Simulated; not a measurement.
# A free-standing layer: GeF₂ (1T layer)

A guessed layer is relaxed in its plane on PAW files, symmetry kept. The start:

```xyz
3
Lattice="2.4072 0.0000 0.0000 -1.2036 2.0847 0.0000 0.0000 0.0000 22.0000" Properties=species:S:1:pos:R:3 pbc="T T T"
Ge    0.0000    0.0000   11.0000
F     0.0000    1.3898   12.0620
F     1.2036    0.6949    9.9380
```

All numbers are PBE results (scalar-relativistic) from the program, with a Γ-centred 15×15×1 k mesh, Fermi–Dirac smearing of 0.05 eV, no spin polarisation. Methods: LAPW: all electrons, basis error target 1 meV/atom; PAW: frozen-core files, cutoff 420 eV.

The relaxation takes a 21×21×1 mesh and no images along the normal. Single points take 16 Å of vacuum and a dipole correction. Whether the layer is stable against distortions or other structures wasn't tested.

(1) What geometry does it relax to?

(2) What are its gap and its levels against the vacuum?

(3) How does its energy compare with the elements (F F2 gas, Ge diamond)?

(4) Both vectors of the plane are scaled by 0.95, heights and fractions held. What does LAPW give?

(5) A field of 0.5 V/Å is applied along the normal, atoms held. What follows?

Answers

(1) a = 3.593 Å, 1.953 Å between the outer atoms, shortest distance 2.292 Å. LAPW, relaxing on from there, ends at a = 3.593 Å. The cell:
```
CELL_PARAMETERS angstrom
3.59261 0.00000 0.00000
-1.79631 3.11129 0.00000
0.00000 0.00000 17.95260
ATOMIC_POSITIONS crystal
Ge 0.00000 0.00000 0.50000
F 0.33333 0.66667 0.55438
F 0.66667 0.33333 0.44562
```

(2) LAPW: gap 2.69 eV, valence top 6.87 eV below the vacuum level. PAW: gap 2.70 eV, valence top 6.87 eV below the vacuum level.

(3) It lies at -1.843 eV/atom by LAPW and -1.847 eV/atom by PAW.

(4) The energy rises by 61.9 meV/atom, the mean stress in the plane is 6.0 N/m (positive in compression), and the sheet is: gap 2.27 eV, valence top 6.14 eV below the vacuum level. Read as harmonic, ΔE/(A·ε²) = C11 + C12 ≈ 110 N/m with the atoms clamped, a rough figure, since a strain of this size isn't harmonic.

(5) LAPW finds an induced dipole of 0.0795 e·Å a cell (PAW 0.0794), that is 2.57 Å for 4πα over the area, against 1.95 Å between the outer atoms; the gap is 2.68 eV (PAW 2.69 eV).

Timing: 8 timed runs behind this (inputs of 3 atoms) took 20 s to 6.2 min of wall time each (median 1.9 min), on 2 threads of AMD EPYC (Zen 3). Launch command: `dft run input.yaml --threads 2 --pin off --max-ram 4096MiB --backend cpu --events-out ev --progress --plain --runs-dir out`. The hosts were shared, and the program was a development build.
